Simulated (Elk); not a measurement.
Eigenvalues along a path: a virtual crystal with nuclear charges 48.00, 16.25

```
cell (Å)
  0.0000 2.5228 2.5228
  2.5228 0.0000 2.5228
  2.5228 2.5228 0.0000
atom  nuclear charge  fractional position
  1  48.00  0.0000 0.0000 0.0000
  2  16.25  0.5000 0.5000 0.5000
```

The cell is a prototype at a set volume, not relaxed; it needn't be the stable phase.

All numbers are PBE results (scalar-relativistic) from Elk 11.2.3 (with local patches), with a Γ-centred 10×10×10 k mesh, Fermi–Dirac smearing of 0.054 eV, R·Kmax = 7.5, lmax = 8, sphere radii Cd 2.26, Z=16.25 2.26 bohr, no spin polarisation. Methods: all-electron APW+lo with Dirac cores.

This run: nuclear charges 48 and 16.25.

Fractional nuclear charges stand for the mean of neighbouring elements (virtual-crystal approximation).

Elk's basis wasn't converged run by run.

Path points, in fractions of the reciprocal vectors: Γ (0.000, 0.000, 0.000), X (0.500, 0.000, 0.500), U (0.625, 0.250, 0.625), K (0.375, 0.375, 0.750), L (0.500, 0.500, 0.500), W (0.500, 0.250, 0.750). The distance column jumps between branches of the path. Levels in eV from the Fermi level; bands 4 to 16, counted from the lowest band of the run. The gap is zero.

```
# k(1/Å) point b4 b5 b6 b7 b8 b9 b10 b11 b12 b13 b14 b15 b16
0.000 Γ -17.56 -10.31 -10.31 -10.31 -10.31 -10.31 -4.07 -4.07 -4.07 -0.50 7.12 7.12 7.12
0.178 - -17.48 -10.40 -10.33 -10.30 -10.30 -10.30 -4.35 -4.13 -4.13 0.08 6.52 7.02 7.02
0.356 - -17.26 -10.62 -10.37 -10.27 -10.25 -10.25 -4.84 -4.31 -4.31 1.34 5.64 5.93 6.92
0.534 - -16.95 -10.82 -10.44 -10.21 -10.17 -10.17 -5.29 -4.60 -4.60 1.97 4.65 4.91 7.12
0.712 - -16.64 -10.81 -10.52 -10.17 -10.06 -10.06 -5.76 -4.99 -4.99 0.58 4.34 5.81 7.72
0.889 - -16.41 -10.59 -10.43 -10.12 -9.92 -9.92 -6.43 -5.39 -5.39 -0.84 3.95 7.35 8.70
1.067 - -16.30 -10.64 -10.09 -9.81 -9.81 -9.65 -7.41 -5.69 -5.69 -1.68 3.72 8.45 9.94
1.245 X -16.27 -10.65 -10.08 -9.76 -9.76 -8.71 -8.43 -5.81 -5.81 -1.94 3.65 8.85 10.86
1.392 - -16.24 -10.65 -10.15 -9.84 -9.76 -8.79 -8.28 -6.07 -5.65 -1.58 3.74 8.50 10.10
1.539 - -16.17 -10.64 -10.32 -10.02 -9.79 -8.99 -7.92 -6.56 -5.22 -0.78 4.03 7.73 8.81
1.686 U -16.07 -10.67 -10.53 -10.20 -9.83 -9.30 -7.44 -6.95 -4.61 0.07 4.42 6.87 7.50
2.448 K -16.07 -10.67 -10.53 -10.20 -9.83 -9.30 -7.44 -6.95 -4.61 0.07 4.42 6.87 7.50
2.613 - -16.01 -10.81 -10.72 -10.35 -9.89 -9.57 -7.15 -6.82 -3.83 0.93 4.70 5.99 6.18
2.778 - -16.07 -10.97 -10.85 -10.45 -9.96 -9.72 -7.15 -6.18 -3.11 1.72 4.57 5.18 5.29
2.943 - -16.29 -10.97 -10.88 -10.49 -10.04 -9.83 -6.98 -5.55 -2.68 2.49 4.18 4.72 4.85
3.109 - -16.63 -10.82 -10.81 -10.47 -10.12 -9.95 -6.62 -5.00 -2.69 2.76 4.22 4.73 4.99
3.274 - -16.99 -10.68 -10.62 -10.43 -10.20 -10.08 -6.05 -4.57 -3.06 2.03 4.99 5.19 5.92
3.439 - -17.29 -10.51 -10.44 -10.37 -10.26 -10.20 -5.29 -4.28 -3.54 1.00 5.61 6.30 7.31
3.604 - -17.49 -10.36 -10.34 -10.33 -10.30 -10.28 -4.49 -4.12 -3.93 -0.02 6.49 6.98 7.17
3.769 Γ -17.56 -10.31 -10.31 -10.31 -10.31 -10.31 -4.07 -4.07 -4.07 -0.50 7.12 7.12 7.12
3.949 - -17.48 -10.36 -10.36 -10.33 -10.28 -10.28 -4.62 -3.98 -3.98 0.05 6.36 7.08 7.08
4.128 - -17.24 -10.49 -10.49 -10.41 -10.20 -10.20 -5.69 -3.71 -3.71 1.06 5.37 6.58 6.58
4.308 - -16.88 -10.67 -10.67 -10.56 -10.10 -10.10 -6.73 -3.34 -3.34 1.63 5.07 5.50 5.50
4.488 - -16.45 -10.84 -10.84 -10.83 -10.01 -10.01 -7.52 -2.96 -2.96 1.41 4.48 4.48 5.66
4.668 - -16.08 -11.13 -10.96 -10.96 -9.92 -9.92 -7.96 -2.66 -2.66 1.03 3.78 3.78 6.33
4.847 L -15.92 -11.27 -11.00 -11.00 -9.90 -9.90 -8.10 -2.55 -2.55 0.87 3.53 3.53 6.57
4.994 - -15.93 -11.21 -10.97 -10.94 -9.89 -9.89 -8.08 -2.98 -2.70 1.25 3.22 3.78 6.75
5.141 - -15.95 -11.08 -10.89 -10.79 -9.89 -9.87 -8.02 -3.90 -3.16 1.98 2.66 4.50 6.76
5.288 - -15.98 -10.94 -10.73 -10.61 -9.88 -9.78 -7.90 -4.91 -3.87 2.22 2.75 5.49 6.37
5.434 - -16.01 -10.83 -10.55 -10.48 -9.84 -9.55 -7.66 -5.85 -4.73 1.97 3.55 5.92 6.17
5.581 - -16.03 -10.74 -10.45 -10.44 -9.79 -9.21 -7.26 -6.60 -5.57 1.86 4.38 5.59 6.00
5.728 W -16.04 -10.72 -10.44 -10.44 -9.77 -9.02 -6.92 -6.92 -6.08 1.83 5.04 5.47 5.47
5.884 - -16.08 -10.61 -10.54 -10.27 -9.76 -8.99 -7.41 -6.47 -6.05 0.97 4.67 6.06 6.45
6.039 - -16.16 -10.61 -10.38 -10.07 -9.76 -8.91 -7.88 -6.12 -5.98 -0.42 4.09 7.51 7.91
6.195 - -16.24 -10.64 -10.17 -9.86 -9.76 -8.78 -8.27 -5.89 -5.87 -1.51 3.76 8.44 9.77
6.351 X -16.27 -10.65 -10.08 -9.76 -9.76 -8.71 -8.43 -5.81 -5.81 -1.94 3.65 8.85 10.86
```

Timing: the Elk run behind this (2 atoms in its input) took 19 s of wall time on one thread of Arm Neoverse V1. Launch command: `OMP_NUM_THREADS=1 elk`. The host was shared with other jobs, which can slow a run.
